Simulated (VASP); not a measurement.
Set up this calculation in VASP 6.6.1, as the native input.

```yaml
Task: single point
Functional: PBE
Potentials_or_basis: VASP PAW PBE potentials, release 64 (Co, O)
Cutoff: 520 eV
k_mesh: 7 × 7 × 7
Occupations: gaussian, width 0.05 eV
Spin: no spin polarisation
Hubbard_terms: Co d U = 7 eV
Further_INCAR_settings: ALGO = Fast; EDIFF = 1e-07
```

The structure of CoO lies in POSCAR:

```
CoO
1.0
    2.5705263100      0.0000000000      0.0000000000
    0.0000000000      2.5705263100      0.0000000000
    0.0000000000      0.0000000000      2.5705263100
Co O
1 1
Direct
    0.0000000000      0.0000000000      0.0000000000
    0.5000000000      0.5000000000      0.5000000000
```

Measurements of this composition are mostly on another form, of space group No. 225.

The input as run:

INCAR

```
SYSTEM = CoO
ALGO     = Fast           ! electronic algorithm
EDIFF    = 1E-7           ! SCF threshold, eV
ENCUT    = 520            ! plane-wave cutoff, eV
GGA      = PE             ! functional
ISIF     = 2              ! what is computed and relaxed
ISMEAR   = 0              ! smearing method
LASPH    = .TRUE.         ! aspherical terms in the spheres
LCHARG   = .FALSE.        ! write CHGCAR
LDAU     = .TRUE.         ! DFT+U
LDAUJ    = 0 0          
LDAUL    = 2 -1           ! shell
LDAUPRINT= 1            
LDAUTYPE = 2            
LDAUU    = 7 0            ! U, eV
LMAXMIX  = 4              ! l up to which the mixer works
LREAL    = .FALSE.        ! projectors in reciprocal space
LWAVE    = .FALSE.        ! write WAVECAR
NELM     = 100            ! most SCF steps
PREC     = Accurate       ! precision mode
SIGMA    = 0.05           ! smearing width, eV
```

KPOINTS

```
k-points
0
G
  7 7 7
  0 0 0
```

Potentials or basis: VASP PAW PBE potentials, release 64 (Co, O).

Command:

```sh
$ cat potpaw_PBE.64/Co/POTCAR potpaw_PBE.64/O/POTCAR > POTCAR
$ mpirun -np 1 vasp_std > vasp.out
```

Results of the run:

The pressure is -11.2 GPa and the band gap on the k mesh is none (metal or under the smearing width).

Caveat: an odd number of electrons without spin polarisation forces a metal; a magnetic or distorted state may lie lower; the run has no spin polarisation; U without spin polarisation on a metal has little footing.

It took 10 s on 1 thread of AMD EPYC 7R43 64-Core Processor (Zen 3), with other jobs on the host, peak memory 0.09 GiB.
